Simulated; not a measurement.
**Notes on LaInRh**

```yaml
crystal:
  lattice:
    - [7.60324, 0.00000, 0.00000]
    - [-3.80162, 6.58460, 0.00000]
    - [0.00000, 0.00000, 3.95022]
  atoms:
    - { symbol: In, position: [0.24500, 0.00000, 0.00000] }
    - { symbol: In, position: [0.75500, 0.75500, 0.00000] }
    - { symbol: In, position: [0.00000, 0.24500, 0.00000] }
    - { symbol: Rh, position: [0.00000, 0.00000, 0.50000] }
    - { symbol: Rh, position: [0.33330, 0.66670, 0.00000] }
    - { symbol: Rh, position: [0.66670, 0.33330, 0.00000] }
    - { symbol: La, position: [0.58500, 0.00000, 0.50000] }
    - { symbol: La, position: [0.41500, 0.41500, 0.50000] }
    - { symbol: La, position: [0.00000, 0.58500, 0.50000] }
```

Level: PBE, no spin polarisation; 420 eV; 5×5×9 Γ-centred mesh; fermi-dirac occupations (width 0.1 eV); the program, fixed geometry.

Question: Where is the largest force?

Answer: The largest is on In1 (and as large on other atoms): 0.24 eV/Å, components (0.24, 0.00, 0.00). It makes 133° with the line to a nearest neighbour, Rh4 at 2.71 Å.

Question: Give the Bader charges.

Answer: Bader charges in e: La +1.25, In -0.01, Rh -1.29 to -1.14. In the mean La gives up most and Rh takes most.

Question: Metal or insulator?

Answer: It is a metal, with about 6.5 states/eV a cell as the mean within 0.25 eV of the Fermi level, mostly La d (34 %), In p (28 %) and Rh d (22 %).

Question: Is the cell too large or too small?

Answer: The pressure is 7.2 GPa (compression positive), so with the atoms held at these fractions the cell would first expand. The principal stresses 6.5, 6.5, 8.7 GPa differ, so its shape would change too.

Question: Is it stable against the elements?

Answer: -0.68 eV an atom against the elements' usual phases (free molecules for gases, crystals otherwise, with no correction for O₂ or N₂), so it is bound against them; other compounds may still compete. Relaxing would lower it.

Origin: a known structure type with other elements, at an estimated volume, so it need not be a known compound. Caveats: f levels without a U or exact exchange are poorly placed.

The run behind this (9 atoms in its input) needed 2.3 min (wall time) on one thread (processor not recorded). The program was a development build.
